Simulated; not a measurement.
The elements of this relaxed trial crystal are hidden behind letters.

```
lattice vectors (Å)
   9.3123    0.0000    0.0000
  -4.6562    8.0647    0.0000
   0.0000    0.0000    6.9187
fractional positions
X 0.5000 0.0000 0.5000
X 0.0000 0.5000 0.5000
X 0.5000 0.5000 0.5000
Z 0.0000 0.0000 0.5000
Q 0.0000 0.0000 0.9190
Q 0.0000 0.0000 0.0810
```

Computed with an electronic-structure code, DFT PBE, scalar-relativistic, plane waves, PAW. Cutoff 420 eV, Γ-centred 6×6×6 mesh (6-atom cell), Gaussian smearing of 0.10 eV, no spin polarisation.

| Quantity | Value |
| --- | --- |
| Space group | P6/mmm (No. 191) |
| Conventional cell | a = 9.312 Å, c = 6.919 Å |
| Volume per atom | 86.60 Å³ |
| Density | 2.02 g/cm³ |
| Energy over the elements | +0.18 eV/atom |
| Gap on the 6×6×6 mesh of the 6-atom cell | 0 eV (a metal) |

Energies are uncorrected and count from the elements' standard states at the same level.

Problem. X is an s-block element of period 6, Z is a p-block element of period 6 and Q is a p-block element of period 2. Which elements are they?

Solution. X = Cs, Z = Tl, Q = N, so the formula is Cs3TlN2. Density times volume gives a mean mass of 2.02 × 86.60/1.6605 = 105.3 u per atom, and this set has 105.2 u. Cs has 4 Cs at 4.66 Å and 2 Tl at 4.66 Å; around Tl lie 2 N at 2.90 Å, 2 N at 4.02 Å and 6 Cs at 4.66 Å; N has 1 N at 1.12 Å and 1 Tl at 2.90 Å. Other sets within the hints have nearly the same mass, so mass alone doesn't settle it; this one was computed.

Spin–orbit coupling, which can matter for Tl, is left out. Symmetry constrained the relaxation, so the result can be a saddle point. Another cell of the same search, in P1, lies 126 meV/atom lower, so this cell isn't the stable form at this level.

Cost: 4 of the runs behind this (PBE cell relaxation; inputs of 6 atoms) needed 33 s to 3.6 min of wall time each, on 1 to 4 threads of Intel Xeon 6975P-C (Granite Rapids). Launch command of the longest: `dft run input.yaml --threads 1 --pin off --max-ram 2560MiB --backend cpu --events-out ev --progress --plain --runs-dir out`. The hosts were shared, and the program was a development build.
